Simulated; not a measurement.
Computed with an electronic-structure code, DFT PBE, scalar-relativistic, plane waves, PAW. All cells share a 420 eV cutoff and Γ-centred k meshes spaced at most about 0.3 Å⁻¹ (about 0.25 or finer for metals, 2π included). No spin polarisation in the final relaxations.

These are static total energies at zero pressure.

Two forms of SiSn2 were relaxed alike.

A.

```
Si Sn
1.0
     3.93576    0.00000    0.00000
    -1.96788    3.40847    0.00000
     0.00000    0.00000   11.89709
Si Sn
2 4
Direct
  0.33333 0.66667 0.75000
  0.66667 0.33333 0.25000
  0.33333 0.66667 0.11373
  0.33333 0.66667 0.38627
  0.66667 0.33333 0.61373
  0.66667 0.33333 0.88627
```

B.

```
Si Sn
1.0
     3.26953    0.00000    0.00000
    -1.63477    2.83150    0.00000
     0.00000    0.00000   15.55121
Si Sn
2 4
Direct
  0.66667 0.33333 0.75000
  0.33333 0.66667 0.25000
  0.66667 0.33333 0.09682
  0.66667 0.33333 0.40318
  0.33333 0.66667 0.90318
  0.33333 0.66667 0.59682
```

Question: Which would you expect to be lower, and how large is the difference?

Answer: A is lower, by 128 meV/atom. A has the 2H molybdenite type, space group P6_3/mmc (No. 194), 26.6 Å³/atom and no gap on its mesh; B has the 2H molybdenite type, space group P6_3/mmc (No. 194), 24.0 Å³/atom and no gap. Counting Si atoms around Sn (those within 1.25 times the shortest such distance or 1.15 times the sum of covalent radii; the shortest distance is added where it is long for a bond), A has Sn 3 and B has Sn 3 from 3.0 Å. Even the lower one lies +0.24 eV/atom against the reference forms of the elements (uncorrected), so neither is stable at this level. Both come from invented guesses. A third cell relaxed alike, in P-3m1, lies 122 meV/atom below the lower of the two.

Weakly bound directions are ill-defined at this level, which has no dispersion term (P6_3/mmc at 26.6 Å³/atom, P6_3/mmc at 24.0 Å³/atom), and this can change margins and order among such cells. Cells relaxed within their symmetry can be saddle points.

Cost: 3 of the runs behind this (PBE cell relaxation; inputs of 6 atoms) took 1.7 to 6.7 min of wall time each, on one thread of Intel Xeon at 2.7 GHz. Launch command: `dft run input.yaml --threads 1 --pin off --max-ram 2560MiB --backend cpu --events-out ev --progress --plain --runs-dir out`. The hosts were shared, and the program was a development build.
